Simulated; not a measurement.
A relaxed cell of SiP is given with its symmetry left out. The cell was found from a structure generator's guess, not taken from experiment.

All numbers below come from an electronic-structure code, DFT PBE, scalar-relativistic, plane waves, PAW. Cutoff 420 eV, Γ-centred mesh, Gaussian smearing, no spin polarisation.

```xyz
4
Lattice="3.3181 0.0000 0.0000 0.0000 4.9482 0.0000 0.0000 0.0000 3.9375" Properties=species:S:1:pos:R:3 pbc="T T T"
Si    2.4886    0.0000    3.0061
Si    0.8295    0.0000    0.9314
P     0.8295    2.4741    1.2099
P     2.4886    2.4741    2.7275
```

The zero of energy is the elements' standard structures at the same level; no fitted shifts are applied. The references include black phosphorus.

**Question.** What space group does it have?

**Answer.** Pmma (No. 51). Conventional cell: a = 3.318 Å, b = 4.948 Å, c = 3.937 Å. Si is surrounded by 2 P at 2.49 Å, 2 Si at 2.49 Å and 2 Si at 2.66 Å; P has 2 P at 2.25 Å and 2 Si at 2.49 Å.

**Question.** How far does it lie from the elements in energy?

**Answer.** +0.16 eV/atom. It can't be a ground state, since the elements alone are lower.

**Question.** Is it a metal?

**Answer.** Yes, bands cross the Fermi level on the 14×10×12 mesh.

The last run used a 14×10×12 mesh (in the run's order of axes) for its 4-atom cell and Gaussian smearing of 0.10 eV. The reference form of P is held partly by dispersion forces, which this level lacks. This cell was reached by moving the atoms of another relaxed cell at random and relaxing again, last within the group found; it had no such test of its own.

Wall times with 4 atoms in the input, where recorded: PBE single point, 2 s; PBE cell relaxation, 1.9 min. They ran on one thread of Arm Neoverse V2. Launch command: `dft run input.yaml --threads 1 --pin off --max-ram 2048MiB --backend cpu --events-out ev --progress --plain --runs-dir out`. The times give a sense of scale, and aren't a controlled comparison. The hosts were shared, so the times are rough. The program was a development build.
